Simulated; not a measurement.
Computed with an electronic-structure code, DFT PBE, scalar-relativistic, plane waves, PAW. Settings: cutoff 420 eV, Γ-centred meshes spaced at most about 0.3 Å⁻¹, and about 0.25 Å⁻¹ or finer for metals (2π included), Gaussian smearing. No spin polarisation.

All energies are static (0 K, no zero-point motion).

Problem. Order these relaxed structures of Al₃BN₂ by energy, lowest first, with the energy over the lowest of them.
1.

Space group I4/mmm (No. 139). a = 5.436 Å, b = 5.436 Å, c = 6.359 Å, α = 90.00°, β = 90.00°, γ = 90.00°
```tsv
atom	site	symmetry	x	y	z
Al	4c	mmm.	0.0000	0.5000	0.0000
Al	2a	4/mmm	0.0000	0.0000	0.0000
B	2b	4/mmm	0.0000	0.0000	0.5000
N	4e	4mm	0.0000	0.0000	0.2900
```

2.

Space group P-1 (No. 2). a = 4.486 Å, b = 4.585 Å, c = 8.459 Å, α = 94.51°, β = 95.49°, γ = 98.29°
```csv
atom,site,symmetry,x,y,z
Al,2i,1,0.8340,0.1920,0.2048
Al,2i,1,0.8526,0.7262,0.4505
Al,2i,1,0.2150,0.3228,0.9636
B,2i,1,0.4201,0.5298,0.3043
N,2i,1,0.5056,0.4046,0.1534
N,2i,1,0.8864,0.5289,0.6525
```

Solution. 2 (0 meV/atom), 1 (688 meV/atom). Counting B or N atoms around Al (for each partner element, those within 1.25 times its shortest distance or 1.15 times the sum of covalent radii, where it is the nearest in units of that sum or under 1.3; a plus sign parts groups by distance over the sum of covalent radii; the shortest distance is added where it exceeds 1.18 times the sum of covalent radii; a slash parts the counts of unlike sites): cell 2 has Al 2/3+1; cell 1 has Al 2/2 from 2.7 Å. Origin: cell 1, invented; cell 2, invented, then shaken at random and relaxed again. Shaken at random and relaxed again, cell 1 falls into cell 2, 0.69 eV/atom lower, so it is a saddle point or a shallow minimum. The lowest form computed isn't among them: it has space group P-3m1 (No. 164), 9.3 Å³/atom and lies 213 meV/atom below the best shown.

Cells without such a test can be saddle points. Some structure types and database cells were kept out of the candidates from the start, so a known form may be missing.
